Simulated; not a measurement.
GeSnClCl as a chair-type functionalised monolayer was relaxed with 4 functionals, cell and atoms free, the symmetry of the start kept (meshes: PBE 6×6×1, r2SCAN 6×6×1, PBEsol 6×6×1, LDA 6×6×1). Values at 0 K without nuclear motion; spin polarisation is off, and the phase may be a hypothetical one.

The PBE result:
```
Ge Sn Cl
1.0
     4.59915    0.00000    0.00000
    -2.29957    3.98298    0.00000
     0.00000    0.00000   34.36067
Ge Sn Cl
1 1 2
Cartesian
  0.0000 2.6553 10.3306
  2.2996 1.3277 9.6584
  0.0000 2.6553 12.5320
  2.2996 1.3277 7.2935
```
Two periodic directions, a and b.

In-plane lattice: a = 4.599 Å, b = 4.599 Å, γ = 120.0°; thickness between the outer nuclei 5.24 Å. Ge is surrounded by 1 Cl at 2.20 Å and 3 Sn at 2.74 Å; Sn is surrounded by 1 Cl at 2.36 Å and 3 Ge at 2.74 Å; Cl is surrounded by 1 Ge at 2.20 Å; Cl is surrounded by 1 Sn at 2.36 Å.

Problem. Order the functionals by the relaxed area, smallest first.
A. PBEsol
B. PBE
C. LDA
D. r2SCAN

Solution. C (4.25 Å²/atom), D (4.31 Å²/atom), A (4.40 Å²/atom), B (4.58 Å²/atom).

Problem. What lattice does LDA give?

Solution. a = 4.433 Å; the area differs by -7.1 % from PBE's. Ge has 1 Cl at 2.16 Å and 3 Sn at 2.64 Å; Sn has 1 Cl at 2.33 Å and 3 Ge at 2.64 Å; Cl has 1 Ge at 2.16 Å (further sites aren't listed).

Problem. What lattice does r2SCAN give?

Solution. a = 4.463 Å; the area differs by -5.8 % from PBE's. Around Ge lie 1 Cl at 2.18 Å and 3 Sn at 2.67 Å; around Sn lie 1 Cl at 2.34 Å and 3 Ge at 2.67 Å; around Cl lie 1 Ge at 2.18 Å (further sites aren't listed).

Problem. Held at the r2SCAN cell, what mean stress do LDA and PBE find, and does its sign point to their own minimum?

Solution. Yes. LDA -0.40 N/m, and its relaxed area is -1.3 % from r2SCAN's; PBE +1.25 N/m, and its relaxed area is +6.2 % from r2SCAN's. Compression counts positive, so a positive stress asks for a larger cell.

Wall-clock times with 4 atoms in the input: LDA single point, 4.2 s; PBE band structure, 7.7 s; PBEsol relaxation, 17 s; LDA relaxation, 21 s; PBE relaxation, 23 s; r2SCAN relaxation, 74 s. They ran on 4 threads of Arm Neoverse V2. Launch command: `dft run input.yaml --threads 4 --pin off --max-ram 5529MiB --backend cpu --events-out ev --progress --plain --runs-dir out`. The times give a sense of scale, and aren't a controlled comparison. The hosts were shared, and the program was a development build.
